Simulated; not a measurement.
BeSe built on the zincblende prototype, relaxed with r2SCAN. The symmetry is F-43m (No. 216, cubic); a = 5.162 Å in the conventional setting, 17.19 Å³ an atom. Be is surrounded by 4 Se at 2.24 Å; Se is surrounded by 4 Be at 2.24 Å.

The axes x, y and z are those of this cell:
```yaml
crystal:
  lattice:
    - [0.00000, 2.58104, 2.58104]
    - [2.58104, 0.00000, 2.58104]
    - [2.58104, 2.58104, 0.00000]
  atoms:
    - { symbol: Be, position: [0.00000, 0.00000, 0.00000] }
    - { symbol: Se, position: [0.25000, 0.25000, 0.25000] }
```

Unstrained: PBE gives an indirect gap of 2.656 eV, from Γ to X; the least direct gap is 4.289 eV at Γ. r2SCAN gives an indirect gap of 3.125 eV, from Γ to X; the least direct gap is 5.036 eV at Γ. HSE06 gives an indirect gap of 3.489 eV, from Γ to X; the least direct gap is 5.375 eV at Γ. Meshes: PBE 8×8×8, r2SCAN 8×8×8, HSE06 6×6×6. Strains are changes of length per length, and xy shears are angles. After each strain the atoms were relaxed again with r2SCAN within the symmetry that the strain leaves, so tilts or polar shifts that break it weren't tested; points keep the names that they have in the unstrained zone. (Simulation; spin polarisation is off.)

(1) One strain changed the r2SCAN stress by xx +6.43, yy +6.43, zz +6.43, xy -3.21, xz -3.21, yz -3.21 GPa (compression positive) and the gap by -0.408 eV (PBE), -0.422 eV (r2SCAN), -0.424 eV (HSE06). Which kind of strain was it, and roughly how large?

(2) One strain changed the r2SCAN stress by xx +9.29, yy +9.29, zz +5.25 GPa (compression positive) and the gap by -0.388 eV (PBE), -0.393 eV (r2SCAN), -0.402 eV (HSE06). Which kind of strain was it, and roughly how large?

(3) Estimate what xy shear, engineering strain (angle) -0.77 % does to the gap.

## Answers

(1) Epitaxial -4.18 % in the plane normal to [111], free normal strain +1.63 %. The pattern of the stress gives the kind; the size needs the stiffness, so it is an estimate.

(2) Biaxial -4.15 % in x and y, z held. The pattern of the stress gives the kind; the size needs the stiffness, so it is an estimate.

(3) PBE: the gap goes from 2.656 to 2.626 eV (-0.030 eV); with r2SCAN the top three valence levels at Γ, degenerate before, become 1+1+1 from the top over 58 meV. r2SCAN: the gap goes from 3.125 to 3.093 eV (-0.032 eV). HSE06: the gap goes from 3.489 to 3.458 eV (-0.031 eV). The r2SCAN energy rises by 0.2 meV an atom.

Spin-orbit coupling is left out.

The meshes of the hybrids are coarse, so their gaps aren't converged to the digits shown.

The splittings at Γ are without spin-orbit coupling, which regroups them where it is of like size or larger.

Wall-clock times with 2 atoms in the input: PBE single point (4 runs), 0.98 to 1.9 s each; r2SCAN single point (4 runs), 2.1 to 4.3 s each; HSE06 single point (4 runs), 20 to 67 s each. They ran on 2 to 4 threads of Arm Neoverse N1 (where recorded). Launch command of the longest: `dft run input.yaml --threads 2 --pin off --max-ram 2211MiB --backend cpu --events-out ev --progress --plain --runs-dir out`. This isn't a like-for-like benchmark. Some hosts were shared with other jobs. The program was a development build.
